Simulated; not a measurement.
The elements of this relaxed trial crystal are hidden behind letters.

```
lattice vectors (Å)
   6.9028    0.0000    0.0000
  -3.4514    5.9780    0.0000
   0.0000    0.0000    6.5063
fractional positions
X 0.3333 0.6667 0.0000
X 0.6667 0.3333 0.0000
X 0.0000 0.0000 0.5000
Z 0.0000 0.0000 0.0000
Q 0.1829 0.8171 0.0000
Q 0.1829 0.3659 0.0000
Q 0.6341 0.8171 0.0000
Q 0.8171 0.1829 0.0000
Q 0.3659 0.1829 0.0000
Q 0.8171 0.6341 0.0000
```

These are results of DFT PBE, scalar-relativistic, plane waves, PAW, not measurements. The final run on the 10-atom cell used 420 eV, a Γ-centred 6×6×6 mesh, 0.10 eV smearing and no spin polarisation.

```
Space group                               : P6/mmm (No. 191)
Conventional cell                         : a = 6.903 Å, c = 6.506 Å
Volume per atom                           : 26.85 Å³
Density                                   : 1.11 g/cm³
Formation energy                          : −2.20 eV/atom
Gap on the 6×6×6 mesh of the 10-atom cell : 0 eV (a metal)
```

Energies are uncorrected and count from the elements' standard states at the same level.

**Question.** X is an s-block element of period 2, Z is a d-block element of period 4 and Q is a p-block element of period 2. Which elements are they?

**Answer.** X = Li, Z = Sc, Q = F, so the formula is Li3ScF6. Density times volume gives a mean mass of 1.11 × 26.85/1.6605 = 17.9 u per atom, and this set has 18.0 u. Li on a site of symmetry -6m2 has 3 F at 1.80 Å; around Sc lie 6 F at 2.19 Å and 2 Li at 3.25 Å; F is surrounded by 1 Li at 1.80 Å, 1 Sc at 2.19 Å, 2 F at 2.19 Å, 2 F at 3.11 Å, 2 Li at 3.46 Å, 4 F at 3.79–3.81 Å and 2 Li at 3.92 Å; 1 more site not described. Other sets within the hints have nearly the same mass, so mass alone doesn't settle it; this one was computed.

Symmetry constrained the relaxation, so the result can be a saddle point.

Wall times with 10 atoms in the input, where recorded: PBE single point (3 runs), 14 to 66 s each; PBE cell relaxation (2 runs), 5.9 to 6.4 min each. They ran on one thread of AMD EPYC (Zen 3). Launch command: `dft run input.yaml --threads 1 --pin off --max-ram 2560MiB --backend cpu --events-out ev --progress --plain --runs-dir out`. The times give a sense of scale, and aren't a controlled comparison. The hosts were shared, and the program was a development build.
